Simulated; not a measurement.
A trial cell of AlIn₃Sb₄, before relaxation:

Space group P-43m (No. 215). a = 5.968 Å, b = 5.968 Å, c = 5.968 Å, α = 90.00°, β = 90.00°, γ = 90.00°
| atom | site | symmetry | x | y | z |
| --- | --- | --- | --- | --- | --- |
| Al | 1b | -43m | 0.5000 | 0.5000 | 0.5000 |
| In | 3d | -42.m | 0.0000 | 0.5000 | 0.0000 |
| Sb | 4e | .3m | 0.2500 | 0.7500 | 0.7500 |

All numbers below come from DFT PBE, scalar-relativistic, plane waves, PAW. Cutoff 420 eV, Gaussian smearing, Γ-centred meshes. Cell and atoms relax first on a coarse mesh and then on a finer one. In between, the cell is made exact in the group found at 0.06 Å. In metals the finer mesh still leaves noise of several meV/atom or more. The steps can't lower the symmetry of their start. No spin polarisation.

A guess keeps its type if space group and coordination stay and the shape of the cell changes little (axis ratios within about 15 %, angles within 6°); the volume may change.

Problem. Does it keep its structure type, or change into something else?

Solution. It keeps its type. The symmetry stays P-43m (No. 215). The volume per atom grows by 30.9 %, from 26.6 to 34.8 Å³. The shortest distance goes from 2.58 Å (Al–Sb and In–Sb) to 2.72 Å (Al–Sb). Counting neighbours within 15 % of an atom's shortest distance, the start has Al 4, In 4, Sb 4 and the end Al 4, In 4, Sb 4.

The last run used a 6×6×6 mesh for its 8-atom cell and Gaussian smearing of 0.10 eV. Spin–orbit coupling, which can matter for Sb, is left out. A later test with randomly moved atoms came back to the same energy, though modes that don't fit the test's cell weren't probed.

Wall-clock times with 8 atoms in the input, where recorded: PBE single point, 20 s; PBE cell relaxation (2 runs), 1.8 to 2.6 min each. They ran on one thread of Intel Xeon at 2.5 GHz (Skylake/Cascade Lake). Launch command: `dft run input.yaml --threads 1 --pin off --max-ram 2560MiB --backend cpu --events-out ev --progress --plain --runs-dir out`. Each time covers all that its run computed. The hosts were shared, so the times are rough. The program was a development build.
